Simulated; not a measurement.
All numbers below come from DFT PBE, scalar-relativistic, plane waves, PAW, and for the lanthanide a 4f-in-core norm-conserving potential. All cells share a 690 eV cutoff and Γ-centred k meshes spaced at most about 0.3 Å⁻¹ (about 0.25 or finer for metals, 2π included). No spin polarisation in the final relaxations.

These are static total energies at zero pressure.

Two relaxed structures of TbSbC2:

1. Space group P3m1 (No. 156), trigonal, a = 3.604 Å, c = 6.033 Å. Tb is surrounded by 3 C at 2.34 Å, 3 C at 2.82 Å, 6 Tb at 3.60 Å and 6 Sb at 3.61–3.72 Å; around Sb lie 1 C at 2.02 Å, 3 C at 2.33 Å, 6 Sb at 3.60 Å and 6 Tb at 3.61–3.72 Å; around C on its first site lie 1 Sb at 2.02 Å and 3 Tb at 2.34 Å; around C on its second site lie 3 Sb at 2.33 Å and 3 Tb at 2.82 Å.

2. Space group P4/mmm (No. 123), tetragonal, a = 3.534 Å, c = 4.964 Å. Tb has 6 C at 2.48–2.50 Å, 8 Sb at 3.52 Å and 4 Tb at 3.53 Å; around Sb lie 6 C at 2.48–2.50 Å, 8 Tb at 3.52 Å and 4 Sb at 3.53 Å; C on its first site has 2 Tb at 2.48 Å and 4 Sb at 2.50 Å; around C on its second site lie 2 Sb at 2.48 Å and 4 Tb at 2.50 Å.

**Question.** Which is lower in energy, and by how much?

**Answer.** Cell 1 is lower, by 161 meV/atom. Cell 1 has space group P3m1 (No. 156), 17.0 Å³/atom and no gap on its mesh; cell 2 has space group P4/mmm (No. 123), 15.5 Å³/atom and no gap. Counting C or Sb atoms around Tb (for each partner element, those within 1.25 times its shortest distance or 1.15 times the sum of covalent radii, where it is the nearest in units of that sum or under 1.3; a plus sign parts groups by distance over the sum of covalent radii), cell 1 has Tb 3+9 and cell 2 has Tb 6+8. The lower one is the more open, so pressure narrows the difference. Even the lower one lies +0.64 eV/atom against the reference forms of the elements (uncorrected), so neither is stable at this level. Both come from invented guesses. A third cell relaxed alike, in Amm2, lies 78 meV/atom below the lower of the two.

Spin–orbit coupling, which can matter for Sb, is left out. The zero gap of P3m1 may come from the functional, which often closes small gaps, or the cell may be a true semimetal. With atoms moved at random, P3m1 came back. Other cells relaxed within their symmetry can be saddle points.

The lanthanide is trivalent by construction, without f bands, f moments or other valences.

Timing: 3 of the runs behind this (PBE cell relaxation; inputs of 4 atoms) took 2.8 to 11 min of wall time each, on one thread of Intel Xeon at 2.7 GHz. Launch command: `dft run input.yaml --threads 1 --pin off --max-ram 2560MiB --backend cpu --events-out ev --progress --plain --runs-dir out`. The hosts were shared, so the times are rough. The program was a development build.
